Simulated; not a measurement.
Computed with an electronic-structure code (plane waves, PAW, 420 eV cutoff): PBE, scalar-relativistic, no spin polarisation, Γ-centred 10×10×10 mesh, 0.05 eV Gaussian smearing; PAW files: the program's generated set soft_2.

The calculation on XTe, where X is one element, gave:

```yaml
Space_group: Pm-3m (No. 221)
Conventional_cell: a = 3.850 Å, b = 3.850 Å, c = 3.850 Å, α = 90.00°, β = 90.00°, γ = 90.00°
Volume: 28.54 Å³/atom
Band_gap: zero (metallic)
Density_of_states_at_the_Fermi_level: 0.45 states/(eV·atom)
Bader_charges: X 1.11; Te -1.11 e
f_electrons_orthogonalised_atomic_orbitals: X 0.50
Formation_energy_from_the_elements_0_K_uncorrected: -1.09 eV/atom
Bulk_modulus_Birch–Murnaghan: 85 GPa
Pressure_derivative_B0′: 4.5
```

Sites: X on 1a, Te on 1b.

Q: Which element is X?
A. Pa
B. Ac
C. Th
D. Ra

A: C. X is Th, so the compound is ThTe.

The start was a prototype's sites filled with these elements; the Crystallography Open Database holds the compound in this structure.

For elements this heavy, spin–orbit coupling would shift levels and gaps; it isn't included here.

Run times: 8 of the runs behind this (PBE single point; inputs of 2 atoms) took 0.81 to 7.9 s of wall time each (median 0.96 s), on 2 threads (processor not recorded). Launch command: `dft run input.yaml --threads 2 --pin off --max-ram 2662MiB --backend cpu --events-out ev --progress --plain --runs-dir out`. The program was a development build.
